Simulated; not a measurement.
Computed with an electronic-structure code, DFT PBE, scalar-relativistic, plane waves, PAW. All cells share a 420 eV cutoff and Γ-centred k meshes spaced at most about 0.3 Å⁻¹ (about 0.25 or finer for metals, 2π included). Spin is collinear in cells that carry moments; the others ran without spin or lost their moments.

All energies are static (0 K, no zero-point motion).

**Question.** Order these relaxed structures of Ir3O by energy, lowest first, with the energy over the lowest of them.
A. (no moments) Space group P6/mmm (No. 191), hexagonal, a = 4.380 Å, c = 3.730 Å. Ir on a site of symmetry 6/mmm is surrounded by 2 O at 1.86 Å; around Ir on a site of symmetry -6m2 lie 3 O at 2.53 Å and 3 Ir at 2.53 Å; around O lie 2 Ir at 1.86 Å and 6 Ir at 2.53 Å.
B. (no moments) Space group P-6m2 (No. 187), hexagonal, a = 2.752 Å, c = 7.869 Å. Ir on a site of symmetry -6m2 is surrounded by 12 Ir at 2.70–2.75 Å; around Ir on a site of symmetry 3m lie 3 O at 2.36 Å and 9 Ir at 2.70–2.75 Å; O has 6 Ir at 2.36 Å and 6 O at 2.75 Å.
C. (no moments) Space group Im-3m (No. 229), cubic, a = 4.949 Å. Around Ir lie 2 O at 2.47 Å and 4 Ir at 2.47 Å; O has 6 Ir at 2.47 Å.
D. (parallel moments up to 0.9 μB) Space group P4/mmm (No. 123), tetragonal, a = 3.840 Å, c = 3.769 Å. Ir on a site of symmetry 4/mmm is surrounded by 8 Ir at 2.69 Å and 4 O at 2.72 Å; around Ir on a site of symmetry mmm lie 4 O at 2.69 Å and 8 Ir at 2.69–2.72 Å; around O lie 12 Ir at 2.69–2.72 Å.

**Answer.** B (0 meV/atom), D (845 meV/atom), C (864 meV/atom), A (943 meV/atom). Counting Ir atoms around O (those within 1.25 times the shortest such distance or 1.15 times the sum of covalent radii; the shortest distance is added where it is long for a bond): B has O 6; D has O 12 from 2.7 Å; C has O 6 from 2.5 Å; A has O 2. All come from invented guesses. Even the lowest of the cells shown lies +0.35 eV/atom against the elements.

The k mesh leaves some 4 meV/atom of noise in the energy of each metallic cell. Spin–orbit coupling, which can matter for Ir, is left out. In P-6m2, Im-3m, P6/mmm an odd number of electrons in the primitive cell allows no gap without spin; a larger cell or a magnetic state could open one. The magnetic state reached may not be the lowest. Cells relaxed within their symmetry can be saddle points. Some candidate types were left out of the draw beforehand, so a known form may be missing.
